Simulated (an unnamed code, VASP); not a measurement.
C in VASP and in the unnamed code

File INCAR:

```
SYSTEM = C
  PREC = Accurate
  ENCUT = 600
  EDIFF = 1E-6
  ISMEAR = 0
  SIGMA = 0.1
  LREAL = .FALSE.
  LASPH = .TRUE.
  NELM = 80
  ALGO = Normal
  ISIF = 3
  LWAVE = .FALSE.
  LCHARG = .FALSE.
  GGA = PE
  IBRION = 2
  NSW = 90
  EDIFFG = -0.04
```

Contents of KPOINTS:

```
regular mesh
0
G
  9 9 4
  0 0 0
```

File POSCAR:

```
C
1.0
    2.5678482048      0.0000000000      0.0000000000
   -1.2839241024      2.2238217784      0.0000000000
    0.0000000000      0.0000000000      4.1677536284
C
2
Direct
    0.3333333333      0.6666666667      0.2500000000
    0.6666666667      0.3333333333      0.7500000000
```

Input for the unnamed code:

```yaml
crystal:
  lattice:
    - [2.5678482048, 0.0, 0.0]
    - [-1.2839241024, 2.2238217784, 0.0]
    - [0.0, 0.0, 4.1677536284]
  atoms:
    - { symbol: C, position: [0.3333333333, 0.6666666667, 0.25] }
    - { symbol: C, position: [0.6666666667, 0.3333333333, 0.75] }
basis:
  ecutwfc: 420
kpoints:
  mp_grid: { grid: [9, 9, 4] }
hamiltonian:
  xc: pbe
scf:
  occupations: { method: gaussian, width: 0.1 }
  lower_state_search: "off"
output:
  forces: true
  stress: true
  eigenvalues: true
relax:
  adjacent_minimum: "off"
  f_tol: 0.04
  max_steps: 70
  cell: { stress_tol: 0.4 }
```

Alike in both runs: task relaxation of cell and atoms; functional PBE; k mesh 9 × 9 × 4; occupations gaussian, width 0.1 eV; no spin polarisation.

```csv
,VASP,unnamed code
version,VASP 6.6.1,unnamed code
potentials or method,"VASP PAW PBE potentials, release 64 (C)","scalar-relativistic, plane waves, PAW"
plane-wave cutoff (eV),600,420
valence electrons in the cell,8,8
```

|  | VASP | unnamed code | unnamed code less VASP |
| --- | --- | --- | --- |
| gap on the k mesh at the Fermi level, each at its own relaxed structure (eV) | none | none | - |
| relaxed volume (Å³/atom) | 6.79 | 6.78 | -0.007 |
| relaxed cell length with the largest relative difference (Å) | 2.108 | 2.106 | -0.0016 |
| energy change over the relaxation (meV/atom) | -746 | -743 | +3.2 |

A gap of «none» marks a metal or a gap that the smearing closes.

Caveats: the k mesh is coarse (spacing up to 0.38 Å⁻¹), so the values aren't converged; the volume moved by over 15 % (VASP).
